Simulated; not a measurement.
All numbers below come from DFT PBE, scalar-relativistic, plane waves, PAW. Settings: cutoff 420 eV, Γ-centred meshes spaced at most about 0.3 Å⁻¹, and about 0.25 Å⁻¹ or finer for metals (2π included), Gaussian smearing. No spin polarisation.

Each guess is relaxed in cell and atoms at zero pressure, on a coarse mesh first where it starts far from rest and then on a converged one. The steps can't lower the symmetry of the start, but it can rise. Energies are static (0 K, no zero-point motion).

Two unrelaxed guesses for Pt2F:

Guess 1.

Space group P6/mmm (No. 191). a = 3.410 Å, b = 3.410 Å, c = 4.430 Å, α = 90.00°, β = 90.00°, γ = 120.00°
```tsv
atom	site	symmetry	x	y	z
Pt	2d	-6m2	0.3333	0.6667	0.5000
F	1a	6/mmm	0.0000	0.0000	0.0000
```

Guess 2.

Space group Fm-3m (No. 225). a = 5.432 Å, b = 5.432 Å, c = 5.432 Å, α = 90.00°, β = 90.00°, γ = 90.00°
| atom | site | symmetry | x | y | z |
| --- | --- | --- | --- | --- | --- |
| Pt | 8c | -43m | 0.2500 | 0.7500 | 0.7500 |
| F | 4a | m-3m | 0.0000 | 0.0000 | 0.0000 |

Task: Which guess leads to the lower structure, and by how much?

Result: Guess 1 ends lower, by 0.56 eV/atom. Guess 1: P6/mmm at 14.9 Å³/atom → P6/mmm at 14.9 Å³/atom; Guess 2: Fm-3m at 13.4 Å³/atom → Fm-3m (anti-fluorite type) at 15.5 Å³/atom. Counting F atoms around Pt (those within 1.25 times the shortest such distance or 1.15 times the sum of covalent radii; the shortest distance is added where it is long for a bond), the end of guess 1 has Pt 6 from 2.9 Å and the end of guess 2 has Pt 4 from 2.5 Å. End of guess 1. Conventional cell: a = 4.428 Å, c = 2.638 Å. Pt has 5 Pt at 2.56–2.64 Å and 6 F at 2.88 Å; F is surrounded by 2 F at 2.64 Å and 12 Pt at 2.88 Å (long contacts). End of guess 2. Conventional cell: a = 5.705 Å. Pt is surrounded by 4 F at 2.47 Å and 6 Pt at 2.85 Å; around F lie 8 Pt at 2.47 Å.

Ends held by symmetry can be saddle points. Even the lowest of the cells shown lies +0.16 eV/atom against the elements. Spin–orbit coupling, which can matter for Pt, is left out. In P6/mmm, Fm-3m an odd number of electrons in the primitive cell allows no gap without spin; a larger cell or a magnetic state could open one. A magnetic state wasn't ruled out in cells without spin, among them P6/mmm, Fm-3m. Some candidate types were left out of the draw beforehand, so a known form may be missing.
